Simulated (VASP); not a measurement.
# BeC2 (I4/mmm) in VASP: further runs, part 2 of 2

VASP 6.6.1.

## 4. Single point, PBE (cell and atoms relaxed tightly for response)

Input file INCAR:

```
PREC = Accurate ; ENCUT = 520
EDIFF = 1E-6 ; ISMEAR = 0
SIGMA = 0.01 ; LREAL = F
LASPH = T ; NELM = 100
ALGO = Fast ; ISIF = 2
LWAVE = F ; LCHARG = F
GGA = PE ; NBANDS = 12
```

Input file KPOINTS:

```
regular mesh
0
Gamma
  8 8 8
```

Input file POSCAR:

```
BeC2
1.0
   -1.9491573488      1.9491573488      2.3109539040
    1.9491573488     -1.9491573488      2.3109539040
    1.9491573488      1.9491573488     -2.3109539040
Be C
1 2
Direct
    0.0000000000      0.0000000000      0.0000000000
    0.6347033764      0.6347033764      0.0000000000
    0.3652966236      0.3652966236      0.0000000000
```

Potentials or basis: VASP PAW PBE potentials, release 64 (Be, C).

Run with:

```
$ cat potpaw_PBE.64/Be/POTCAR potpaw_PBE.64/C/POTCAR > POTCAR
$ mpirun -np 1 vasp_std > vasp.out
```

OUTCAR:

```text
PREC = Accurate
   ENCUT = 520
   EDIFF = 1E-6
   ISMEAR = 0
   LREAL = F
   LASPH = T
   NELM = 100
   ISIF = 2
   GGA = PE

 ion  position               nearest neighbor table
   1  0.000  0.000  0.000-   2 1.69   3 1.69
   2  0.635  0.635  0.000-   3 1.25   1 1.69
   3  0.365  0.365  0.000-   2 1.25   1 1.69

  LATTYP: Found a body centered tetragonal cell.
 ALAT       =     3.8983146976
 C/A-ratio  =     1.1856169054

  Lattice vectors:

 A1 = (  -1.9491573488,   1.9491573488,   2.3109539040)
 A2 = (   1.9491573488,  -1.9491573488,   2.3109539040)
 A3 = (   1.9491573488,   1.9491573488,  -2.3109539040)

Analysis of symmetry for initial positions (statically):
=====================================================================
 Subroutine PRICEL returns:
 Original cell was already a primitive cell.

 Routine SETGRP: Setting up the symmetry group for a
 body centered tetragonal supercell.

 Subroutine GETGRP returns: Found 16 space group operations
[... 182 lines left out ...]
      3      -2.9027      2.00000
      4       1.0249      2.00000
      5       1.0249      2.00000
      6       5.6464      0.00000
      7       5.6464      0.00000
      8       8.6257      0.00000
      9       8.6257      0.00000
     10       9.9036      0.00000
     11      14.6589      0.00000
     12      14.9587      0.00000
[... 331 lines left out ...]
 k-point    24 :       0.3750    0.1250    0.1250
  band No.  band energies     occupation
      1     -11.4594      2.00000
      2      -4.8260      2.00000
      3      -1.9557      2.00000
      4      -0.9301      2.00000
      5      -0.8081      2.00000
      6       5.0452      0.00000
      7       5.2968      0.00000
      8      10.0692      0.00000
      9      11.4318      0.00000
     10      12.1719      0.00000
     11      15.7085      0.00000
     12      17.6680      0.00000

 [... further k-points ...]

------------------------ aborting loop because EDIFF is reached ----------------------------------------

  FORCE on cell =-STRESS in cart. coord.  units (eV):
  Direction    XX          YY          ZZ          XY          YZ          ZX
  --------------------------------------------------------------------------------------
  -------------------------------------------------------------------------------------
  Total       -0.0011083     -0.0011083      0.0623231      0.0000000      0.0000000      0.0000000
  in kB       -0.0505619     -0.0505619      2.8432450      0.0000000      0.0000000      0.0000000
  external PRESSURE =       0.9140404 kB  Pullay stress =       0.0000000 kB

 VOLUME and BASIS-vectors are now :
 -----------------------------------------------------------------------------
  energy-cutoff  :      520.00
  volume of cell :       35.12
      direct lattice vectors                 reciprocal lattice vectors
    -1.949157349  1.949157349  2.310953904     0.000000000  0.256521107  0.216360871
     1.949157349 -1.949157349  2.310953904     0.256521107  0.000000000  0.216360871
     1.949157349  1.949157349 -2.310953904     0.256521107  0.256521107  0.000000000

 POSITION                                       TOTAL-FORCE (eV/Angst)
 -----------------------------------------------------------------------------------
      0.00000      0.00000      0.00000        -0.000000     -0.000000     -0.000000
      0.00000      0.00000      2.93354        -0.000000     -0.000000      0.113806
      0.00000      0.00000      1.68837         0.000000      0.000000     -0.113806
 -----------------------------------------------------------------------------------
    total drift:                                0.000000      0.000000      0.000000

  FREE ENERGIE OF THE ION-ELECTRON SYSTEM (eV)
  ---------------------------------------------------
  free  energy   TOTEN  =       -19.7576135789 eV

  energy  without entropy=      -19.7576135789  energy(sigma->0) =      -19.75761358
```

OSZICAR:

```text
N       E                     dE             d eps       ncg     rms          rms(c)
DAV:   1     0.160397734874E+02    0.16040E+02   -0.49073E+03  1416   0.722E+02
DAV:   2    -0.204140656101E+02   -0.36454E+02   -0.34456E+02  1844   0.141E+02
DAV:   3    -0.222772466963E+02   -0.18632E+01   -0.18575E+01  1764   0.304E+01
DAV:   4    -0.222928052809E+02   -0.15559E-01   -0.15556E-01  1660   0.348E+00
DAV:   5    -0.222929436168E+02   -0.13834E-03   -0.13833E-03  1780   0.310E-01    0.841E+00
RMM:   6    -0.200130430727E+02    0.22799E+01   -0.24040E+00  1446   0.838E+00    0.404E+00
RMM:   7    -0.197665695710E+02    0.24647E+00   -0.11709E+00  1524   0.656E+00    0.177E+00
RMM:   8    -0.197676142008E+02   -0.10446E-02   -0.98331E-02  1495   0.204E+00    0.439E-01
RMM:   9    -0.197583660035E+02    0.92482E-02   -0.46593E-02  1602   0.131E+00    0.199E-01
RMM:  10    -0.197576737469E+02    0.69226E-03   -0.36620E-03  1605   0.488E-01    0.781E-02
RMM:  11    -0.197576062513E+02    0.67496E-04   -0.65514E-04  1617   0.193E-01    0.296E-02
RMM:  12    -0.197576233529E+02   -0.17102E-04   -0.70119E-05  1737   0.672E-02    0.179E-02
RMM:  13    -0.197576128615E+02    0.10491E-04   -0.39401E-05  1634   0.438E-02    0.444E-03
RMM:  14    -0.197576135789E+02   -0.71736E-06   -0.65483E-06  1670   0.211E-02
   1 F= -.19757614E+02 E0= -.19757614E+02  d E =-.328133E-14
```

It took 11 s on 1 thread of Intel Xeon 6975P-C (Granite Rapids), shared host; peak memory 0.15 GiB.

What came out:

| Quantity | Value |
| --- | --- |
| Free energy | -19.7576 eV |
| Pressure | 0.1 GPa |
| Largest force | 0.114 eV/Å |
| Band gap on the k mesh | 2.89 eV, indirect (least direct gap 3.34 eV) |

Forces in eV/Å, atoms in the order of the input:
```
Be   0.000  0.000  0.000
C    0.000  0.000  0.114
C    0.000  0.000 -0.114
```

Caveat: the standard files for N, O and F lose accuracy on very short bonds.

## 5. Relaxation of cell and atoms, PBE (cell and atoms relaxed tightly for response)

Input file INCAR:

```
PREC = Accurate
ENCUT = 600
EDIFF = 1E-6
ISMEAR = 0
SIGMA = 0.01
LREAL = F
LASPH = T
NELM = 100
ALGO = Normal
ISIF = 3
LWAVE = F
LCHARG = F
GGA = PE
IBRION = 2
NSW = 80
EDIFFG = -0.001
```

Input file KPOINTS:

```
Automatic mesh
0
Gamma
  8 8 8
```

Input file POSCAR:

```
BeC2
1.0
   -1.9481741392      1.9481741392      2.3110765489
    1.9481741392     -1.9481741392      2.3110765489
    1.9481741392      1.9481741392     -2.3110765489
Be C
1 2
Direct
    0.0000000000      0.0000000000      0.0000000000
    0.6346990935      0.6346990935      0.0000000000
    0.3653009065      0.3653009065      0.0000000000
```

Run with:

```
$ cat potpaw_PBE.64/Be/POTCAR potpaw_PBE.64/C/POTCAR > POTCAR
$ mpirun -np 1 vasp_std > vasp.out
```

Wall time 1.8 min (1 thread of Intel Xeon 6975P-C (Granite Rapids), shared host); peak memory 0.17 GiB.

The run converged. Its results:

```yaml
Free_energy: -19.7601 eV
Relaxed_volume: 11.63 Å³/atom
Relaxed_cell: a = 3.590 Å, b = 3.590 Å, c = 3.590 Å, α = 114.47°, β = 114.47°, γ = 99.88°
Space_group_after_relaxing_to_0.05_Å: I4/mmm (No. 139)
Energy_gained_by_relaxing: 0.0 meV/atom
Ionic_steps: 44
Pressure_after_relaxing: 0.0 GPa
Band_gap_on_the_k_mesh: 2.89 eV, indirect (least direct gap 3.30 eV)
```

The path:
| step | energy change (eV) | largest force (eV/Å) | pressure (GPa) | volume (Å³) |
| --- | --- | --- | --- | --- |
| 1 | 0.0000 | 0.1062 | -0.04 | 35.09 |
| 3 | -0.0001 | 0.0002 | -0.16 | 35.08 |
| 5 | -0.0001 | 0.0014 | -0.02 | 35.06 |
| 7 | -0.0001 | 0.0024 | -0.02 | 35.05 |
| 9 | -0.0001 | 0.0398 | 0.02 | 34.96 |
| 11 | -0.0001 | 0.0494 | 0.07 | 34.93 |
| 13 | -0.0001 | 0.0412 | 0.05 | 34.95 |
| 15 | -0.0001 | 0.0404 | 0.04 | 34.95 |
| 17 | -0.0001 | 0.0346 | 0.05 | 34.94 |
| 19 | -0.0001 | 0.0174 | 0.01 | 34.89 |
| 21 | -0.0001 | 0.0051 | 0.02 | 34.86 |
| 23 | -0.0001 | 0.0124 | 0.03 | 34.88 |
| 25 | -0.0001 | 0.0148 | 0.03 | 34.88 |
| 27 | -0.0001 | 0.0056 | 0.00 | 34.90 |
| 29 | -0.0001 | 0.0029 | -0.01 | 34.91 |
| 31 | -0.0001 | 0.0011 | -0.02 | 34.90 |
| 33 | -0.0001 | 0.0020 | -0.01 | 34.90 |
| 35 | -0.0001 | 0.0013 | -0.01 | 34.90 |
| 37 | -0.0001 | 0.0054 | 0.00 | 34.89 |
| 39 | -0.0001 | 0.0038 | 0.01 | 34.89 |
| 41 | -0.0001 | 0.0019 | 0.00 | 34.90 |
| 43 | -0.0001 | 0.0016 | 0.00 | 34.90 |
| 44 | -0.0001 | 0.0005 | 0.00 | 34.90 |

Final structure:
```yaml
crystal:
  lattice:
    - [-1.94306, 1.94306, 2.31067]
    - [1.94306, -1.94306, 2.31067]
    - [1.94306, 1.94306, -2.31067]
  atoms:
    - { symbol: Be, position: [0.00000, 0.00000, 0.00000] }
    - { symbol: C, position: [0.63484, 0.63484, 0.00000] }
    - { symbol: C, position: [0.36516, 0.36516, 0.00000] }
```

Levels at points of the mesh, in eV from the valence-band top:
| k point | band 2 | band 3 | band 4 | band 5 | band 6 | band 7 | band 8 | band 9 |
| --- | --- | --- | --- | --- | --- | --- | --- | --- |
| (0.00, 0.00, 0.00) | -4.11 | -3.93 | 0.00 | 0.00 | 4.59 | 4.59 | 7.61 | 7.61 |
| (0.50, 0.00, 0.00) | -6.18 | -3.05 | -1.08 | -0.92 | 2.89 | 3.56 | 9.25 | 10.18 |
| (0.50, 0.50, 0.00) | -5.13 | -4.22 | -3.31 | -0.17 | 3.13 | 6.71 | 8.60 | 9.27 |
| (0.50, 0.50, 0.50) | -6.53 | -2.77 | -2.77 | -2.52 | 7.15 | 7.26 | 8.12 | 8.12 |

Caveat: the standard files for N, O and F lose accuracy on very short bonds. A k mesh can miss the band edges.

## 6. Single point, PBE

This run uses another cell than the first one, of 8.33 Å³/atom, 0.976 times its volume.

Input file INCAR:

```
SYSTEM = BeC2
PREC     = Accurate       ! precision mode
ENCUT    = 520            ! plane-wave cutoff, eV
EDIFF    = 1E-6           ! SCF threshold, eV
ISMEAR   = 0              ! smearing method
SIGMA    = 0.1            ! smearing width, eV
LREAL    = .False.        ! projectors in reciprocal space
LASPH    = .True.         ! aspherical terms in the spheres
NELM     = 100            ! most SCF steps
ALGO     = Fast           ! electronic algorithm
ISIF     = 2              ! what is computed and relaxed
LWAVE    = .False.        ! write WAVECAR
LCHARG   = .True.         ! write CHGCAR
GGA      = PE             ! functional
LELF     = .True.         ! ELF
LVHAR    = .True.       
NBANDS   = 12             ! bands
```

Input file KPOINTS:

```
regular mesh
0
Gamma
  8 8 8
  0 0 0
```

Input file POSCAR:

```
BeC2
1.0
   -1.5568744824      1.5568744824      2.5773090488
    1.5568744824     -1.5568744824      2.5773090488
    1.5568744824      1.5568744824     -2.5773090488
Be C
1 2
Direct
    0.0000000000      0.0000000000      0.0000000000
    0.5978927200      0.5978927200      0.0000000000
    0.4021072800      0.4021072800      0.0000000000
```

Potentials or basis: VASP PAW PBE potentials, release 64 (Be, C).

Run with:

```
$ cat potpaw_PBE.64/Be/POTCAR potpaw_PBE.64/C/POTCAR > POTCAR
$ mpirun -np 1 vasp_std > vasp.out
```

Wall time 11 s (1 thread of Intel Xeon 6975P-C (Granite Rapids), shared host); peak memory 0.15 GiB.

Results (log left out):

* Free energy: -14.5565 eV
* Pressure: 85.1 GPa
* Largest force: 43.523 eV/Å
* Band gap on the k mesh: 1.31 eV, indirect (least direct gap 1.62 eV)

Forces in eV/Å, atoms in the order of the input:
```
Be    0.000   0.000   0.000
C     0.000   0.000  43.523
C     0.000   0.000 -43.523
```

Stress tensor (GPa, compression positive):
```
  9.73   0.00   0.00
  0.00   9.73   0.00
  0.00   0.00 235.85
```

Levels at points of the mesh, in eV from the valence-band top:
```
           k point  band 1  band 2  band 3  band 4  band 5  band 6  band 7  band 8  band 9  band 10
(0.00, 0.00, 0.00)  -17.59   -6.61   -3.89   -3.89   -1.33    5.15    5.15    6.40    8.39     9.17
(0.50, 0.00, 0.00)  -16.48   -8.88   -4.69   -4.02   -3.00    4.41    4.78    6.25    7.91     9.78
(0.50, 0.50, 0.00)  -15.88   -8.40   -5.98   -4.69   -3.76    1.31    5.38    9.11    9.65     9.86
(0.50, 0.50, 0.50)  -16.47   -8.94   -5.54   -5.54    0.00    1.62    6.62   10.05   10.05    10.53
```

Caveat: the pressure on the cell as given is tens of GPa; the standard files for N, O and F lose accuracy on very short bonds; forces of over 1 eV/Å show positions far from the minimum, so gaps and moduli don't describe the material at rest. A k mesh can miss the band edges.

## 7. Overview

| task | cell | cutoff (eV) | smearing | target pressure | gap on the mesh (eV) | pressure (GPa) | largest force (eV/Å) |
| --- | --- | --- | --- | --- | --- | --- | --- |
| single point | I4/mmm, 8.54 Å³/atom | 520 | gaussian 0.01 eV | - | 0.78 | 14.2 | 0.12 |
| relaxation of cell and atoms | relaxed to 14 GPa | 600 | gaussian 0.01 eV | 14 GPa | 0.77 | 14.0 | - |
| single point | cell and atoms relaxed tightly for response | 520 | gaussian 0.01 eV | - | 2.89 | 0.1 | 0.11 |
| relaxation of cell and atoms | relaxed from: cell and atoms relaxed tightly for response | 600 | gaussian 0.01 eV | - | 2.89 | 0.0 | - |
| single point | I4/mmm, 8.33 Å³/atom | 520 | gaussian 0.1 eV | - | 1.31 | 85.1 | 43.52 |

Alike in all rows: level PBE; potentials or basis VASP PAW PBE potentials, release 64 (Be, C); no spin polarisation; k mesh 8 × 8 × 8.

Caveats: the standard files for N, O and F lose accuracy on very short bonds; the cell is relaxed towards a set pressure, so the enthalpy falls and the energy may rise (some runs); the volume moved by over 15 % at a fixed basis, so the end points are rough (some runs); the pressure on the cell as given is tens of GPa (some runs); forces of over 1 eV/Å show positions far from the minimum, so gaps and moduli don't describe the material at rest (some runs).

Absolute energies hang on the potentials; compare differences alone.
